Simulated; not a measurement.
Molecular dynamics on a 2×2×1 supercell (12 atoms) of MoSe2 (CdI2 type), relaxed with r2SCAN+rVV10. Forces come from PBE: constant energy and volume (NVE), velocities drawn at 2200 K, steps of 3 fs. Computed, non-magnetic; the trajectory is short and the cell small, so nothing here is a converged average. The structure comes from a prototype and may be hypothetical.

```yaml
crystal:
  lattice:
    - [6.6057035832, 0.0, 0.0]
    - [-3.3028517916, 5.7207071129, 0.0]
    - [0.0, 0.0, 6.5200580427]
  atoms:
    - { symbol: Mo, position: [0.0, 0.0, 0.0] }
    - { symbol: Se, position: [0.1666666667, 0.3333333333, 0.2584225787] }
    - { symbol: Se, position: [0.3333333333, 0.1666666667, 0.7415774213] }
    - { symbol: Mo, position: [0.0, 0.5, 0.0] }
    - { symbol: Se, position: [0.1666666667, 0.8333333333, 0.2584225787] }
    - { symbol: Se, position: [0.3333333333, 0.6666666667, 0.7415774213] }
    - { symbol: Mo, position: [0.5, 0.0, 0.0] }
    - { symbol: Se, position: [0.6666666667, 0.3333333333, 0.2584225787] }
    - { symbol: Se, position: [0.8333333333, 0.1666666667, 0.7415774213] }
    - { symbol: Mo, position: [0.5, 0.5, 0.0] }
    - { symbol: Se, position: [0.6666666667, 0.8333333333, 0.2584225787] }
    - { symbol: Se, position: [0.8333333333, 0.6666666667, 0.7415774213] }
kpoints:
  mp_grid: { grid: [3, 3, 2] }
hamiltonian:
  xc: pbe
scf:
  occupations: { method: fermi_dirac, width: 0.19 }
md:
  ensemble: nve
  temperature: 2200
  timestep: 3.0
  n_steps: 30
  initial_velocities: maxwell_boltzmann
  seed: 8551
```

Run as `dft run input.yaml --threads 4 --pin off --max-ram 3686MiB --backend cpu --events-out ev --progress --plain --runs-dir out`. It took 4.7 min on 4 threads of Arm Neoverse N1, on a shared host, load about 0.8 per core; peak host memory 1 GiB.

```tsv
step	t (fs)	T (K)	free energy F from step 0 (meV/atom)	kinetic energy (meV/atom)	largest force (eV/Å)
0	0	2200	0.0	260.7	0.26
1	3	2194	0.7	260.0	0.59
2	6	2147	6.3	254.5	1.13
3	9	2064	16.2	244.6	1.62
4	12	1951	29.7	231.1	2.07
5	15	1815	45.8	215.1	2.46
6	18	1668	63.4	197.6	2.80
7	21	1517	81.3	179.8	3.09
8	24	1373	98.4	162.7	3.33
9	27	1243	113.8	147.3	3.50
10	30	1134	126.8	134.4	3.61
11	33	1049	136.9	124.3	3.64
12	36	990	143.9	117.3	3.61
13	39	954	148.0	113.1	3.53
14	42	940	149.7	111.4	3.38
15	45	943	149.3	111.8	3.20
16	48	959	147.4	113.7	2.98
17	51	983	144.5	116.5	2.75
18	54	1013	141.0	120.0	2.49
19	57	1045	137.1	123.8	2.23
20	60	1078	133.2	127.8	2.20
21	63	1112	129.2	131.8	2.50
22	66	1147	125.1	135.9	2.80
23	69	1184	120.7	140.2	3.08
24	72	1224	116.0	145.0	3.37
25	75	1269	110.6	150.4	3.73
26	78	1322	104.4	156.6	4.03
27	81	1383	97.1	163.9	4.24
28	84	1453	88.8	172.2	4.36
29	87	1531	79.5	181.5	4.37
30	90	1615	69.6	191.4	4.28
```

The temperature starts at 2200 K, is lowest at step 14 (940 K, 42 fs) and ends at 1615 K. The atoms start on their lattice sites with kinetic energy alone, so much of it first passes into potential energy. The conserved energy stays within 0.50 meV an atom. By the last step the atoms have moved 0.34 Å in the root mean square, the drift of the whole cell taken out, 0.54 Å at most.

Positions (Å) and forces (eV/Å) at step 30:
```
Mo  -0.360  -0.215  -0.035     2.196   1.775  -0.864
Se  -0.120   2.011   1.305     1.516  -0.451   1.220
Se   1.682   1.009   5.143    -0.167  -0.431   0.348
Mo  -1.972   2.726  -0.066     0.046   0.266  -2.115
Se  -1.677   4.763   1.517     0.266   0.102  -0.204
Se   0.049   3.735   4.841    -0.196   0.408   1.564
Mo   3.573   0.024   0.119     0.202  -0.384  -1.729
Se   3.298   1.794   1.750    -0.295   0.432   1.903
Se   5.121   0.969   4.633    -1.029   0.350   0.815
Mo   1.987   3.211   0.232    -2.415  -2.573  -2.419
Se   1.822   4.790   2.063    -1.247   0.503  -0.527
Se   3.129   3.782   4.524     1.123   0.002   2.009
```

Overlapping bands make a metal at that level, for which these meshes are coarse; small forces, stresses and energy differences are uncertain. A small overlap in a semilocal functional can be an artefact that a hybrid or GW lifts.
